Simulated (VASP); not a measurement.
# BP (Imm2) in VASP: notebook, part 2 of 2

VASP 6.6.1. The steps go on from the part before.

### Step 3. Single point, PBE

This run uses another cell than the first one, of 11.50 Å³/atom, 1.010 times its volume.

Contents of INCAR:

```
PREC     = Accurate       # precision mode
ENCUT    = 520            # plane-wave cutoff, eV
EDIFF    = 1E-6           # SCF threshold, eV
ISMEAR   = 0              # smearing method
SIGMA    = 0.02           # smearing width, eV
LREAL    = False          # projectors in reciprocal space
LASPH    = True           # aspherical terms in the spheres
NELM     = 100            # most SCF steps
ALGO     = Normal         # electronic algorithm
ISIF     = 2              # what is computed and relaxed
LWAVE    = False          # write WAVECAR
LCHARG   = True           # write CHGCAR
GGA      = PE             # functional
LELF     = True           # ELF
LVHAR    = True         
NBANDS   = 16             # bands
```

Contents of KPOINTS:

```
regular mesh
0
Gamma
  8 6 8
```

Contents of POSCAR:

```
BP
1.0
    3.1564802839      0.0000000000      0.0000000000
    0.0000000000      4.4639371775      0.0000000000
    0.0000000000      0.0000000000      3.2644825793
B P
2 2
Direct
    0.0000000000      0.0000000000      0.0000000000
    0.5000000000      0.5000000000      0.5000121000
    0.5000000000      0.2500000000      0.0000000000
    0.0000000000      0.7500000000      0.5000121000
```

Potentials or basis: VASP PAW PBE potentials, release 64 (B, P).

On the command line:

```console
cat potpaw_PBE.64/B/POTCAR potpaw_PBE.64/P/POTCAR > POTCAR
mpirun -np 1 vasp_std > vasp.out
```

OUTCAR:

```text
PREC = Accurate
   ENCUT = 520
   EDIFF = 1E-6
   ISMEAR = 0
   LREAL = False
   LASPH = True
   NELM = 100
   ISIF = 2
   GGA = PE

 ion  position               nearest neighbor table
   1  0.000  0.000  0.000-   3 1.93   3 1.93   4 1.98   4 1.98
   2  0.500  0.500  0.500-   4 1.93   4 1.93   3 1.98   3 1.98
   3  0.500  0.250  0.000-   1 1.93   1 1.93   2 1.98   2 1.98
   4  0.000  0.750  0.500-   2 1.93   2 1.93   1 1.98   1 1.98

  LATTYP: Found a simple orthorhombic cell.
 ALAT       =     3.1564802839
 B/A-ratio  =     1.0342160526
 C/A-ratio  =     1.4142135467

  Lattice vectors:

 A1 = (  -3.1564802839,   0.0000000000,   0.0000000000)
 A2 = (   0.0000000000,   0.0000000000,   3.2644825793)
 A3 = (   0.0000000000,   4.4639371775,   0.0000000000)

Analysis of symmetry for initial positions (statically):
=====================================================================
 Subroutine PRICEL returns:
 Original cell was already a primitive cell.

 Routine SETGRP: Setting up the symmetry group for a
 simple orthorhombic supercell.

 Subroutine GETGRP returns: Found  4 space group operations
 (whereof  2 operations were pure point group operations)
 out of a pool of  8 trial point group operations.

The static configuration has the point symmetry C_1h.
 The point group associated with its full space group is C_2v.

Analysis of symmetry for dynamics (positions and initial velocities):
=====================================================================
 Subroutine PRICEL returns:
 Original cell was already a primitive cell.

 Routine SETGRP: Setting up the symmetry group for a
 simple orthorhombic supercell.

 Subroutine GETGRP returns: Found  4 space group operations
 (whereof  2 operations were pure point group operations)
 out of a pool of  8 trial point group operations.

The dynamic configuration has the point symmetry C_1h.
 The point group associated with its full space group is C_2v.

 Subroutine INISYM returns: Found  4 space group operations
[... 124 lines left out ...]
  Thomas-Fermi vector in A             =   2.287997
   LORBIT       =      0    0 simple, 1 ext, 2 COOP (PROOUT), +10 PAW based schemes
   GGA     = PE    functional components
   LHFCALC =     F    Hartree Fock is set to
   AEXX    =    0.0000 exact exchange contribution
   IVDW    =     0    specifies the selected vdW correction
   LEPSILON=     F    determine dielectric tensor
   LRPA    =     F    only Hartree local field effects (RPA)
 non-spin polarized calculation
 Gauss-broadening in eV      SIGMA  =   0.02
  energy-cutoff  :      520.00
  volume of cell :       46.00
 maximum number of plane-waves:      1256
 NGX is ok and might be reduce to    24
   NGX = 11   NGY = 17   NGZ = 13

 number of electron      15.9999999 magnetization

 Free energy of the ion-electron system (eV)
  ---------------------------------------------------
  ext. energy  EPLUGINS =         0.00000000
  ---------------------------------------------------
  free energy    TOTEN  =       -25.80804657 eV

  energy without entropy =      -25.80804657  energy(sigma->0) =      -25.80804657

 E-fermi :   7.8765     XC(G=0): -10.9752

 val. band max:        7.7152808518   @ k =   0.0000   0.0000   0.0000
 cond. band min:       8.6033558157   @ k =   0.0000   0.0000   0.0000
 fundamental gap:      0.8880749639
 Fermi energy:         7.8765251572

 k-point     1 :       0.0000    0.0000    0.0000
  band No.  band energies     occupation
      1      -7.9842      2.00000
      2      -2.9506      2.00000
      3      -0.9340      2.00000
      4       3.0912      2.00000
      5       3.5819      2.00000
      6       7.5334      2.00000
[... 433 lines left out ...]
      3      -0.0847      2.00000
      4       1.6048      2.00000
      5       2.6195      2.00000
      6       3.7126      2.00000
[... 8 lines left out ...]
     15      15.2286      0.00000
     16      17.8930      0.00000

 [... further k-points ...]

------------------------ aborting loop because EDIFF is reached ----------------------------------------

  FORCE on cell =-STRESS in cart. coord.  units (eV):
  Direction    XX          YY          ZZ          XY          YZ          ZX
  --------------------------------------------------------------------------------------
  -------------------------------------------------------------------------------------
  Total        2.7314481      1.8959905     -1.3721197      0.0000000      0.0000000      0.0000000
  in kB       95.1410687     66.0406324    -47.7933068      0.0000000      0.0000000      0.0000000
  external PRESSURE =      37.7961315 kB  Pullay stress =       0.0000000 kB

 VOLUME and BASIS-vectors are now :
 -----------------------------------------------------------------------------
  energy-cutoff  :      520.00
  volume of cell :       46.00
      direct lattice vectors                 reciprocal lattice vectors
     3.156480284  0.000000000  0.000000000     0.316808568  0.000000000  0.000000000
     0.000000000  4.463937178  0.000000000     0.000000000  0.224017490  0.000000000
     0.000000000  0.000000000  3.264482579     0.000000000  0.000000000  0.306327259

 POSITION                                       TOTAL-FORCE (eV/Angst)
 -----------------------------------------------------------------------------------
      0.00000      0.00000      0.00000         0.000000     -0.273026      0.000516
      1.57824      2.23197      1.63228         0.000000     -0.273026     -0.000516
      1.57824      1.11598      0.00000         0.000000      0.273026      0.000570
      0.00000      3.34795      1.63228         0.000000      0.273026     -0.000570
 -----------------------------------------------------------------------------------
    total drift:                               -0.000000      0.000052      0.000000

  FREE ENERGIE OF THE ION-ELECTRON SYSTEM (eV)
  ---------------------------------------------------
  free  energy   TOTEN  =       -25.8080465690 eV

  energy  without entropy=      -25.8080465690  energy(sigma->0) =      -25.80804657
```

OSZICAR:

```text
N       E                     dE             d eps       ncg     rms          rms(c)
DAV:   1     0.307073698994E+02    0.30707E+02   -0.70761E+03  3200   0.904E+02
DAV:   2    -0.250752900356E+02   -0.55783E+02   -0.50732E+02  4488   0.151E+02
DAV:   3    -0.272831849093E+02   -0.22079E+01   -0.21952E+01  4360   0.283E+01
DAV:   4    -0.272982193740E+02   -0.15034E-01   -0.15033E-01  3840   0.282E+00
DAV:   5    -0.272983842286E+02   -0.16485E-03   -0.16485E-03  4304   0.288E-01    0.104E+01
DAV:   6    -0.260099965961E+02    0.12884E+01   -0.12897E+00  4080   0.722E+00    0.581E+00
DAV:   7    -0.258225726588E+02    0.18742E+00   -0.43759E-01  4312   0.381E+00    0.171E+00
DAV:   8    -0.258071411530E+02    0.15432E-01   -0.42454E-02  3856   0.131E+00    0.295E-01
DAV:   9    -0.258077065273E+02   -0.56537E-03   -0.25173E-03  4112   0.329E-01    0.117E-01
DAV:  10    -0.258079968946E+02   -0.29037E-03   -0.34433E-04  3816   0.113E-01    0.401E-02
DAV:  11    -0.258080444646E+02   -0.47570E-04   -0.50872E-05  4024   0.450E-02    0.369E-02
DAV:  12    -0.258080461725E+02   -0.17080E-05   -0.47678E-06  3760   0.132E-02    0.418E-03
DAV:  13    -0.258080465690E+02   -0.39646E-06   -0.13162E-06  2904   0.729E-03
   1 F= -.25808047E+02 E0= -.25808047E+02  d E =-.173492E-32
```

It took 39 s on 1 thread of Intel Xeon Platinum 8259CL at 2.50GHz (Skylake/Cascade Lake), shared host; peak memory 0.19 GiB.

Results:

```
Free energy            : -25.8080 eV
Pressure               : 3.8 GPa
Largest force          : 0.273 eV/Å
Band gap on the k mesh : 0.89 eV
```

Forces on the atoms (eV/Å):
```
B    0.000 -0.273  0.001
B    0.000 -0.273 -0.001
P    0.000  0.273  0.001
P    0.000  0.273 -0.001
```

A k mesh can miss the band edges.

### Step 4. Single point, PBE

Contents of INCAR:

```
ALGO     = Normal         # electronic algorithm
EDIFF    = 1E-6           # SCF threshold, eV
ENCUT    = 520            # plane-wave cutoff, eV
GGA      = PE             # functional
ISIF     = 2              # what is computed and relaxed
ISMEAR   = 0              # smearing method
LASPH    = T              # aspherical terms in the spheres
LCHARG   = T              # write CHGCAR
LELF     = T              # ELF
LREAL    = F              # projectors in reciprocal space
LVHAR    = T            
LWAVE    = F              # write WAVECAR
NBANDS   = 16             # bands
NELM     = 100            # most SCF steps
PREC     = Accurate       # precision mode
SIGMA    = 0.02           # smearing width, eV
```

Contents of KPOINTS:

```
k-points
0
Gamma
  8 6 8
```

Contents of POSCAR:

```
BP
1.0
    3.1564802839      0.0000000000      0.0000000000
    0.0000000000      4.4639371775      0.0000000000
    0.0000000000      0.0000000000      3.2327462347
B P
2 2
Direct
    0.0000000000     -0.0011427593      0.0000060500
    0.5000000000      0.4988572407      0.5000060500
    0.5000000000      0.2511427593      0.0000060500
    0.0000000000      0.7511427593      0.5000060500
```

Potentials or basis: VASP PAW PBE potentials, release 64 (B, P).

On the command line:

```console
cat potpaw_PBE.64/B/POTCAR potpaw_PBE.64/P/POTCAR > POTCAR
mpirun -np 1 vasp_std > vasp.out
```

OUTCAR:

```text
EDIFF = 1E-6
   ENCUT = 520
   GGA = PE
   ISIF = 2
   ISMEAR = 0
   LASPH = T
   LREAL = F
   NELM = 100
   PREC = Accurate

 ion  position               nearest neighbor table
   1  0.000  0.999  0.000-   3 1.94   3 1.94   4 1.96   4 1.96
   2  0.500  0.499  0.500-   4 1.94   4 1.94   3 1.96   3 1.96
   3  0.500  0.251  0.000-   1 1.94   1 1.94   2 1.96   2 1.96
   4  0.000  0.751  0.500-   2 1.94   2 1.94   1 1.96   1 1.96

  LATTYP: Found a simple orthorhombic cell.
 ALAT       =     3.1564802839
 B/A-ratio  =     1.0241617067
 C/A-ratio  =     1.4142135467

  Lattice vectors:

 A1 = (  -3.1564802839,   0.0000000000,   0.0000000000)
 A2 = (   0.0000000000,   0.0000000000,   3.2327462347)
 A3 = (   0.0000000000,   4.4639371775,   0.0000000000)

Analysis of symmetry for initial positions (statically):
=====================================================================
 Subroutine PRICEL returns following result:

  LATTYP: Found a body centered orthorhombic cell.
 ALAT       =     3.1564802839
 B/A-ratio  =     1.0241617067
 C/A-ratio  =     1.4142135467

  Lattice vectors:

 A1 = (   1.5782401420,   2.2319685888,   1.6163731173)
 A2 = (  -1.5782401420,   2.2319685887,  -1.6163731173)
 A3 = (  -1.5782401420,  -2.2319685888,   1.6163731174)

   2 primitive cells build up your supercell.

 Routine SETGRP: Setting up the symmetry group for a
 simple orthorhombic supercell.

 Subroutine GETGRP returns: Found  4 space group operations
 (whereof  2 operations were pure point group operations)
 out of a pool of  8 trial point group operations.

The static configuration has the point symmetry C_1h.
 The point group associated with its full space group is C_2v.

Analysis of symmetry for dynamics (positions and initial velocities):
=====================================================================
 Subroutine PRICEL returns following result:

  LATTYP: Found a body centered orthorhombic cell.
 ALAT       =     3.1564802839
 B/A-ratio  =     1.0241617067
 C/A-ratio  =     1.4142135467

  Lattice vectors:

 A1 = (   1.5782401420,   2.2319685888,   1.6163731173)
 A2 = (  -1.5782401420,   2.2319685887,  -1.6163731173)
 A3 = (  -1.5782401420,  -2.2319685888,   1.6163731174)

   2 primitive cells build up your supercell.

 Routine SETGRP: Setting up the symmetry group for a
 simple orthorhombic supercell.

 Subroutine GETGRP returns: Found  4 space group operations
 (whereof  2 operations were pure point group operations)
 out of a pool of  8 trial point group operations.

The dynamic configuration has the point symmetry C_1h.
 The point group associated with its full space group is C_2v.

 Subroutine INISYM returns: Found  4 space group operations
 (whereof  2 operations are pure point group operations),
 and found     2 'primitive' translations

----------------------------------------------------------------------------------------

                                     Primitive cell

  volume of cell :      22.7752

[... 31 lines left out ...]

  Length of vectors
     0.039601071  0.037336248  0.038666815

  Shift w.r.t. Gamma in fractional coordinates (k-lattice)
     0.000000000  0.000000000  0.000000000

 Subroutine IBZKPT returns following result:
 ===========================================

 Found    100 irreducible k-points:

 Following reciprocal coordinates:
            Coordinates               Weight
  0.000000  0.000000  0.000000      1.000000
  0.125000  0.000000  0.000000      2.000000
  0.250000  0.000000  0.000000      2.000000
  0.375000  0.000000  0.000000      2.000000
  0.500000  0.000000  0.000000      1.000000
  0.000000  0.166667  0.000000      2.000000
[... 16 lines left out ...]
  0.250000  0.000000  0.125000      4.000000
  0.375000  0.000000  0.125000      4.000000
 [... further k-points ...]
   k-points           NKPTS =    100   k-points in BZ     NKDIM =    100   number of bands    NBANDS=     16
   number of dos      NEDOS =    301   number of ions     NIONS =      4
   total plane-waves  NPLWV =  20736
   dimension x,y,z NGX =    24 NGY =   36 NGZ =   24
   dimension x,y,z NGXF=    48 NGYF=   72 NGZF=   48
   ions per type =               2   2
   NGX,Y,Z   is equivalent  to a cutoff of  12.64, 13.41, 12.34 a.u.
   NGXF,Y,Z  is equivalent  to a cutoff of  25.28, 26.81, 24.68 a.u.
 SYSTEM =  unknown system
   PREC   = accura    normal or accurate (medium, high low for compatibility)
   ISTART =      0    job   : 0-new  1-cont  2-samecut
   ICHARG =      2    charge: 1-file 2-atom 10-const
   ISPIN  =      1    spin polarized calculation?
   LNONCOLLINEAR =      F non collinear calculations
   LSORBIT =      F    spin-orbit coupling
   LASPH  =      T    aspherical Exc in radial PAW
   ENCUT  =  520.0 eV  38.22 Ry    6.18 a.u.   5.87  8.30  6.01*2*pi/ulx,y,z
   NELM   =    100;   NELMIN=  2; NELMDL= -5     # of ELM steps
   EDIFF  = 0.1E-05   stopping-criterion for ELM
   LREAL  =      F    real-space projection
   EDIFFG = 0.1E-04   stopping-criterion for IOM
   NSW    =      0    number of steps for IOM
   IBRION =     -1    ionic relax: 0-MD 1-quasi-New 2-CG
   NFREE  =      0    steps in history (QN), initial steepest desc. (CG)
   ISIF   =      2    stress and relaxation
   ISYM   =      2    0-nonsym 1-usesym 2-fastsym
   POTIM  = 0.5000    time-step for ionic-motion
   TEBEG  =    0.0;   TEEND  =   0.0 temperature during run
   PSTRESS=    0.0 pullay stress
   NELECT =      16.0000    total number of electrons
   NUPDOWN=      -1.0000    fix difference up-down
   EMIN   =  10.00;   EMAX   =-10.00  energy-range for DOS
   EFERMI =   0.00;   METHOD = LEGACY
   ISMEAR =     0;   SIGMA  =   0.02  broadening in eV -4-tet -1-fermi 0-gaus
   EFERMI_NEDOS =   21; number of points for ismear=-14 and -15
   IALGO  =     38    algorithm
   IMIX   =      4    mixing-type and parameters
     AMIX     =   0.40;   BMIX     =  1.00
     AMIX_MAG =   1.60;   BMIX_MAG =  1.00
  volume/ion in A,a.u.               =      11.39        76.85
  Fermi-wavevector in a.u.,A,eV,Ry     =   1.155094  2.182811 18.153459  1.334242
  Thomas-Fermi vector in A             =   2.291725
   LORBIT       =      0    0 simple, 1 ext, 2 COOP (PROOUT), +10 PAW based schemes
   GGA     = PE    functional components
   LHFCALC =     F    Hartree Fock is set to
   AEXX    =    0.0000 exact exchange contribution
   IVDW    =     0    specifies the selected vdW correction
   LEPSILON=     F    determine dielectric tensor
   LRPA    =     F    only Hartree local field effects (RPA)
 non-spin polarized calculation
 Gauss-broadening in eV      SIGMA  =   0.02
  energy-cutoff  :      520.00
  volume of cell :       45.55
 maximum number of plane-waves:      1248
 NGX is ok and might be reduce to    24
   NGX = 11   NGY = 17   NGZ = 13

 number of electron      15.9999998 magnetization

 Free energy of the ion-electron system (eV)
  ---------------------------------------------------
  ext. energy  EPLUGINS =         0.00000000
  ---------------------------------------------------
  free energy    TOTEN  =       -25.81778367 eV

  energy without entropy =      -25.81778367  energy(sigma->0) =      -25.81778367

 E-fermi :   7.9124     XC(G=0): -11.0177

 val. band max:        7.8109872680   @ k =   0.0000   0.0000   0.0000
 cond. band min:       8.7740080013   @ k =   0.0000   0.1667   0.0000
 fundamental gap:      0.9630207333
 Fermi energy:         7.9123500712

 k-point     1 :       0.0000    0.0000    0.0000
  band No.  band energies     occupation
      1      -7.9529      2.00000
      2      -2.8873      2.00000
      3      -0.9025      2.00000
      4       3.2475      2.00000
      5       3.6539      2.00000
      6       7.5927      2.00000
[... 433 lines left out ...]
      3       0.0480      2.00000
      4       1.6426      2.00000
      5       2.7746      2.00000
      6       3.8056      2.00000
[... 8 lines left out ...]
     15      15.4541      0.00000
     16      17.9864      0.00000

 [... further k-points ...]
[... 5 lines left out ...]
  --------------------------------------------------------------------------------------
  -------------------------------------------------------------------------------------
  Total        2.5482311      2.1044196     -0.0780656      0.0000000      0.0000000      0.0000000
  in kB       89.6306668     74.0201836     -2.7458533      0.0000000      0.0000000      0.0000000
  external PRESSURE =      53.6349990 kB  Pullay stress =       0.0000000 kB

 VOLUME and BASIS-vectors are now :
 -----------------------------------------------------------------------------
  energy-cutoff  :      520.00
  volume of cell :       45.55
      direct lattice vectors                 reciprocal lattice vectors
     3.156480284  0.000000000  0.000000000     0.316808568  0.000000000  0.000000000
     0.000000000  4.463937178  0.000000000     0.000000000  0.224017490  0.000000000
     0.000000000  0.000000000  3.232746235     0.000000000  0.000000000  0.309334519

 POSITION                                       TOTAL-FORCE (eV/Angst)
 -----------------------------------------------------------------------------------
      0.00000      4.45884      0.00002         0.000000      0.001278     -0.000000
      1.57824      2.22687      1.61639         0.000000      0.001278     -0.000000
      1.57824      1.12109      0.00002         0.000000     -0.001278      0.000000
      0.00000      3.35305      1.61639         0.000000     -0.001278      0.000000
 -----------------------------------------------------------------------------------
    total drift:                               -0.000000      0.000100     -0.000000

  FREE ENERGIE OF THE ION-ELECTRON SYSTEM (eV)
  ---------------------------------------------------
  free  energy   TOTEN  =       -25.8177836663 eV

  energy  without entropy=      -25.8177836663  energy(sigma->0) =      -25.81778367
```

Run time: 40 s. Hardware: 1 thread of Intel Xeon Platinum 8259CL at 2.50GHz (Skylake/Cascade Lake), shared host; peak memory 0.19 GiB.

Results:

| Item | Value |
| --- | --- |
| Free energy | -25.8178 eV |
| Pressure | 5.4 GPa |
| Band gap on the k mesh | 0.96 eV |

Levels at points of the mesh, in eV from the valence-band top:
```
           k point  band 5  band 6  band 7  band 8  band 9  band 10  band 11  band 12
(0.00, 0.00, 0.00)   -4.16   -0.22    0.00    0.00    0.98     1.59     3.20     3.30
(0.50, 0.00, 0.00)   -5.33   -5.33   -2.25   -2.25    3.55     3.55     6.29     6.29
(0.00, 0.50, 0.00)   -3.12   -3.12   -2.75   -2.75    1.63     1.63     4.91     4.91
(0.50, 0.50, 0.00)   -2.05   -2.05   -1.84   -1.84    3.64     3.64     4.45     4.45
(0.00, 0.00, 0.50)   -5.42   -5.42   -2.01   -2.01    3.87     3.87     6.50     6.50
(0.50, 0.00, 0.50)   -4.25   -4.25   -4.22   -4.22    1.25     1.25     1.62     1.62
(0.00, 0.50, 0.50)   -1.81   -1.81   -1.73   -1.73    4.03     4.03     4.71     4.71
(0.50, 0.50, 0.50)   -5.89   -5.89   -5.70   -5.70    5.38     5.38     6.90     6.90
```

A k mesh can miss the band edges. Expect the measured gap to be larger: semilocal functionals such as PBE lack the derivative discontinuity.
